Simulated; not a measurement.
An input:

```yaml
crystal:
  lattice:
    - [3.0134947501, 0.0, 0.0]
    - [-1.506747375, 2.6097630078, 0.0]
    - [0.0, 0.0, 10.0852857762]
  atoms:
    - { symbol: Au, position: [0.0, 1.0, 1.0] }
    - { symbol: Au, position: [0.0, 1.0, 0.5] }
    - { symbol: Au, position: [0.3333333333, 0.6666666667, 0.25] }
    - { symbol: Au, position: [0.6666666667, 0.3333333333, 0.75] }
hamiltonian:
  xc: revpbe
  pseudopotentials:
    kind: paw
    paw:
      Au: "pseudopotentials/Au.paw"
basis:
  ecutwfc: 420
  fft_grid_basis: typed
kpoints:
  mp_grid: { grid: [14, 14, 4], shift: [0, 0, 0] }
magnetization:
  spin_polarized: false
scf:
  occupations: { method: fermi_dirac, width: 0.1 }
  lower_state_search: "off"
output:
  stress: true
```

and its output:

```
Engine: dft, aarch64-unknown-linux-gnu
Pseudopotentials: kind: paw
Pseudopotential: Au, paw, valence charge 19, recommended cutoff 420 eV (normal) 
Functional definition: revPBE
  parameter kappa = 1.245
  parameter beta = 0.06672455060314922
  exchange = pbe_x(kappa = kappa, mu = beta*pi^2/3)
  correlation = pbe_c(beta = beta)
Crystal: 4 atoms, lattice volume = 79.316 Å³
Basis set: ecut = 420 eV, 1509 PW (Γ)
Bands: 43, of which v1, the nominal top of the filled ones, is band 38 counted from 1 (37 counted from 0)
Symmetry: 24 space group operations
Space group: P63/mmc (ITA 194), of the structure as read, at distance tolerance 4.3e-5 Å
k-points: 72 of 784
Non-local potential: Au, projectors of the file, l = 0: 3, l = 1: 2, l = 2: 2, l = 3: 1
PAW form: soft (Blöchl's): semilocal exchange-correlation on the pseudo side does not see the compensation charge
PAW frozen core: Au, regenerated for the run's functional, and the local potential with it (the file was generated under x = pbe(κ = 0.804, μ = 0.2195149727645171), c = pbe(β = 0.06672455060314922))
PAW one-centre angular grid: Au, 590 points (default); XC on 64 Gauss nodes
Initial density: superposition of atomic densities (neutral atoms: chi_scale 0, normalization atom), corrected by the library's trained network
Initial wavefunctions: pseudopotential atomic-orbital guess
Functional: x = revpbe(κ = 1.245, μ = 0.2195149727645171), c = pbe(β = 0.06672455060314922)
SCF iter   1: F=—  HF=-52637.463584 eV  |F-HF|=—  |Δ(HF+E_count)|=         —  Δρ=2.93e-3  dr2=6.14e-3  ethr=1.77e-3  ⟨swp⟩=5.6  Hψ=9470  notcnv=0
SCF iter   2: F=—  HF=-52637.465357 eV  |F-HF|=—  |Δ(HF+E_count)|=   1.77e-3  Δρ=1.31e-3  dr2=1.01e-3  ethr=8.08e-6  ⟨swp⟩=2.1  Hψ=5210  notcnv=0
SCF iter   3: F=—  HF=-52637.465450 eV  |F-HF|=—  |Δ(HF+E_count)|=   9.30e-5  Δρ=3.29e-4  dr2=3.49e-5  ethr=1.34e-6  ⟨swp⟩=2.0  Hψ=4625  notcnv=0
SCF iter   4: F=—  HF=-52637.465503 eV  |F-HF|=—  |Δ(HF+E_count)|=   5.35e-5  Δρ=5.17e-5  dr2=1.24e-6  ethr=4.60e-8  ⟨swp⟩=2.0  Hψ=5786  notcnv=0
SCF iter   5: F=—  HF=-52637.465504 eV  |F-HF|=—  |Δ(HF+E_count)|=   6.05e-7  Δρ=1.33e-5  dr2=1.56e-7  ethr=1.63e-9  ⟨swp⟩=2.1  Hψ=4935  notcnv=0
SCF iter   6: F=-52637.465504 eV  HF=-52637.465504 eV  |F-HF|=4.50e-9  |Δ(HF+E_count)|=   4.60e-8  Δρ=3.94e-6  dr2=1.07e-8  ethr=1.32e-10  ⟨swp⟩=4.0  Hψ=10209  notcnv=0
SCF 1 converged in 6 iterations: F = -52637.465504 eV  dr2 = 1.07e-8
SCF converged after 6 iterations
Free energy (F): -52637.465504 eV
Harris-Foulkes:  -52637.465504 eV  (|F-HF|=4.50e-9)
Internal energy: -52637.418587 eV  (E = F + TS)
E sigma→0 (E₀):  -52637.442045 eV
Entropy (-TS):   -0.046917 eV (-11.729 meV/atom)
Fermi energy:    16.827919 eV
--- Per-component energies (eV) ---
  E_band       = -1069.998750
  E_kinetic    = 2411.614014
  E_local      = -7715.243328  (includes V_loc(G=0)·N_el)
  E_nonlocal   = 297.082063
  E_hartree    = 3238.287105
  E_xc         = -908.028184
  E_vxc        = -1093.966073  (∫ρ·V_xc dr)
  E_paw        = -38867.920482  (= ΣΔE_a)
  E_vpaw       = -1446.069797  (= ΣTr[D̂ρ^β])
  E_aug_tail   = 0.005758  (compensation charges beyond the density's cutoff)
  E_ewald      = -11093.078830
  E_core_change = -0.136702  (= ΣΔE_core)
  E_smearing   = -0.046917  (= −TS)
  E_closure    = 0.000000  (closes the sum)
  Σ components = -52637.465504   (vs F -52637.465504, Δ=0.00e0)
--- Stress (GPa, compression-positive) ---
       -7.435511      -0.000000      -0.000000
       -0.000000      -7.435511      -0.000000
       -0.000000      -0.000000      -7.647361
  P = ⅓ Tr σ = -7.5061 GPa (-75.061 kbar)
```

Command:

```sh
dft run input.yaml --threads 2 --pin off --max-ram 5120MiB --backend cpu --events-out ev --progress --plain --runs-dir out
```

On 2 threads of Arm Neoverse V2 (shared host) this took about 3.8 s of wall time and 7.3 s of CPU time.
